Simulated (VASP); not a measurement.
A run of VASP 6.6.1 is set up as follows.

The input INCAR:

```
SYSTEM = HCl
  PREC = Accurate
  ENCUT = 400
  EDIFF = 1E-7
  ISMEAR = 0
  SIGMA = 0.01
  LREAL = .False.
  LASPH = .True.
  NELM = 60
  ALGO = Fast
  ISIF = 2
  LWAVE = .False.
  LCHARG = .False.
  GGA = PE
  NBANDS = 11
  ISYM = 0
```

The input KPOINTS:

```
Automatic mesh
0
Gamma
  1 1 1
  0 0 0
```

File POSCAR:

```
HCl                                     
1.0
   11.7297382172      0.0000000000      0.0000000000
    0.0000000000     12.2297382172      0.0000000000
    0.0000000000      0.0000000000     12.7297382172
  Cl              H             
     1     1
Selective dynamics
Direct
     0.5117905123000028    0.5543649501999965    0.4919316112000018   F   F   F
     0.4880458438211183    0.4531205594890840    0.5081803807965906   T   T   T
```

Potentials or basis: VASP PAW PBE potentials, release 64 (Cl, H).

Run with:

```console
$ cat potpaw_PBE.64/Cl/POTCAR potpaw_PBE.64/H/POTCAR > POTCAR
$ mpirun -np 1 vasp_gam > vasp.out
```

Q: What does it give for the gap between the frontier levels?

A: 6.85 eV.

Run time: the PBE single point behind this (2 atoms in its input) needed 1.8 min of wall time on one MPI rank of Intel Xeon Platinum 8375C (Ice Lake). The host was shared, so the time is rough.
